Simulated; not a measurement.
Level of theory: DFT PBE, scalar-relativistic, plane waves, PAW, and for the lanthanide a 4f-in-core norm-conserving potential. Several structures of Pr₂F were relaxed, and the powder pattern of one of them was computed from 10° to 70° in 2θ (λ = 1.5406 Å; lines under 1 % are left out).

Cu Kα1 powder pattern (kinematic, no thermal factors).
2θ (°) (relative intensity): 11.05 (6), 22.21 (36), 28.58 (100), 30.73 (3), 33.59 (9), 36.49 (62), 44.66 (25), 45.31 (4), 50.62 (20), 54.45 (13), 55.92 (18), 57.57 (3), 59.16 (12), 62.12 (9), 63.99 (12), 65.52 (12), 69.77 (6)

Task: Which structure gives it?
1. Space group Fm-3m (No. 225), cubic, a = 6.704 Å. Pr is surrounded by 4 F at 2.90 Å and 6 Pr at 3.35 Å; F has 8 Pr at 2.90 Å.
2. Space group P6/mmm (No. 191), hexagonal, a = 3.604 Å, c = 7.998 Å. Around Pr lie 1 F at 2.29 Å and 7 Pr at 3.41–3.60 Å; around F lie 2 Pr at 2.29 Å.
3. Space group Pn-3m (No. 224), cubic, a = 5.571 Å. Around Pr lie 2 F at 2.41 Å and 12 Pr at 3.94 Å; around F lie 4 Pr at 2.41 Å.
4. Space group I4/mcm (No. 140), tetragonal, a = 7.003 Å, c = 5.930 Å. Pr has 4 F at 3.01 Å, 1 Pr at 3.22 Å, 2 Pr at 3.43 Å and 8 Pr at 3.71–3.74 Å; F has 2 F at 2.96 Å and 8 Pr at 3.01 Å.

Result: 2. Its strongest line, at 2θ = 28.58°, has d = λ/(2 sin θ) = 3.121 Å and is the (1 0 0) reflection of the conventional P6/mmm cell with a = 3.604 Å, c = 7.998 Å. The others have their strongest lines at 37.9° (1); 27.7° (3); 32.3° (4).

The cells needn't be stable.

The lanthanide is trivalent by construction, without f bands, f moments or other valences.
